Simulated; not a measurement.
## Single point on LuBr

This is generated LuBr built from the rock-salt structure (cell doubled) and then distorted.

Theory: DFT, PBE, all-electron full-potential LAPW, scalar-relativistic, point nucleus. Sampling: 1×2×2 (shift 0.0, 0.5, 0.5 mesh steps) mesh with 0.15 eV Fermi–Dirac smearing (a coarse mesh, not converged over the zone). In metals such a mesh can move stress, forces and moments by their own size. The run is spin-unpolarised. Labels count atoms in the order given.

Lattice vectors (Å):
```
-6.0394  0.0750  6.3023
 0.0654  3.2466  3.2541
-2.9844  3.1084  0.0728
```

```json
{"atom": "Lu1", "x": "0.6705", "y": "0.4189", "z (fractional)": "0.7756"}
{"atom": "Br2", "x": "0.9188", "y": "0.9520", "z (fractional)": "0.2325"}
{"atom": "Lu3", "x": "0.1601", "y": "0.4376", "z (fractional)": "0.7914"}
{"atom": "Br4", "x": "0.4084", "y": "0.9403", "z (fractional)": "0.2819"}
```

Forces in eV/Å:
```
Lu1   0.025 -0.036  0.173
Br2  -0.197 -0.127  0.091
Lu3   0.275  0.126 -0.119
Br4  -0.102  0.037 -0.145
```

Stress (GPa; xx, yy, zz, yz, xz, xy; compression positive): -2.73, 3.01, -3.74, 1.69, -0.01, 1.09.

```yaml
All-electron_E_−_TS_for_this_scheme: -934435.816 eV
Pressure: -1.15 GPa
Largest_force: 0.325 eV/Å
```

Task: What does r2SCAN by all-electron PAW datasets generated for the cell without frozen cores, scalar-relativistic, point nucleus give for this geometry?

Result: Beside PBE, the pressure drops by 1.53 GPa to -2.68 GPa, and the forces move by 0.121 eV/Å (r.m.s. over the atoms).

Forces (eV/Å): Lu1 (-0.067, -0.117, 0.233); Br2 (-0.165, -0.183, 0.171); Lu3 (0.326, 0.244, -0.227); Br4 (-0.094, 0.056, -0.177).

Task: Now LDA (PW92) by all-electron full-potential LAPW, scalar-relativistic, point nucleus at the same geometry. How do the results move?

Result: Beside PBE, the pressure goes down by 3.56 GPa to -4.71 GPa, and the forces move by 0.034 eV/Å (r.m.s. over the atoms).

```
atom  Fx (eV/Å)  Fy (eV/Å)  Fz (eV/Å)
 Lu1     -0.004     -0.042      0.157
 Br2     -0.155     -0.136      0.094
 Lu3      0.240      0.136     -0.116
 Br4     -0.081      0.042     -0.136
```
